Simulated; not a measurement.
**AgAt (space group F-43m, from a cell of AgI)**

Computed with an electronic-structure code (plane waves, PAW, 600 eV cutoff): PBE, scalar-relativistic, no spin polarisation, 8×8×8 k-mesh, Gaussian smearing of 0.05 eV. The datasets are the program's generated set soft_2.

```cif
data_structure
_symmetry_space_group_name_H-M 'P 1'
_symmetry_Int_Tables_number 1
_cell_length_a 4.8206
_cell_length_b 4.8206
_cell_length_c 4.8206
_cell_angle_alpha 60.000
_cell_angle_beta 60.000
_cell_angle_gamma 60.000
_cell_volume 79.21
loop_
_atom_site_label
_atom_site_type_symbol
_atom_site_fract_x
_atom_site_fract_y
_atom_site_fract_z
_atom_site_occupancy
Ag1 Ag 0.00000 0.00000 0.00000 1
At1 At 0.75000 0.75000 0.75000 1
```

The cell came from substitution into a structure type; whether the compound takes it is for experiment to say.

The geometry was relaxed with PBE and stays fixed; the gap of the first row includes a band path, the others are on their meshes. A negative pressure means that the level wants a smaller cell.

| level | k-mesh | gap (eV) | P (GPa) | rough cost (core-min) |
| --- | --- | --- | --- | --- |
| PBE | 8×8×8 | 0.50 | 0.0 | – |

Task: What do the gap and the pressure become under r²SCAN (8×8×8)?

Result: Gap 0.94 eV, pressure -0.6 GPa; cost of the order of 30 core-seconds.

Task: Give the gap and the pressure for PBEsol (8×8×8).

Result: Gap 0.38 eV, pressure -2.0 GPa; cost roughly 16 core-seconds.

Task: What do the gap and the pressure become under PBE with spin–orbit coupling (8×8×8)?

Result: Gap zero (metallic), pressure 0.3 GPa; cost roughly 2.1 core-minutes.

Task: And under LDA (8×8×8): gap, pressure?

Result: Gap 0.26 eV, pressure -3.5 GPa; cost about 16 core-seconds.

Task: And under HSE06 (4×4×4): gap, pressure?

Result: Gap 1.50 eV, pressure 0.0 GPa; cost about 120 core-seconds.

**Reading the ladder.**

To first order a pressure P at this geometry moves the equilibrium volume by ΔV/V ≈ P/B0, with B0 = 24 GPa from PBE's equation of state: PBE with spin–orbit coupling 0.35/24.3 = +1.4 %, about 40.2 Å³/atom; r²SCAN −0.62/24.3 = −2.5 %, about 38.6 Å³/atom; PBEsol −2.05/24.3 = −8.4 %, about 36.3 Å³/atom (from 39.61). These are estimates, not relaxations, and those over 6 % overshoot where the cell shrinks, since it stiffens.

The pressures rise from LDA over PBEsol to PBE. The gradient terms favour an uneven density and so weaken the binding; PBEsol's are smaller than PBE's, and LDA has none.

Spin–orbit coupling closes the gap on the mesh, which was 0.50 eV: it mixes and splits the levels near the band edges, and the outer parts move into the gap.

HSE06 widens the gap from 0.50 to 1.50 eV (meshes differ): its quarter of short-range exact exchange removes part of the self-interaction that holds occupied states too high in PBE.

The hybrid's mesh is coarser. The hybrid's pressure is less tightly converged. Pressures are a third of the stress tensor's trace; costs are rough, on shared cores (Arm Neoverse N1).
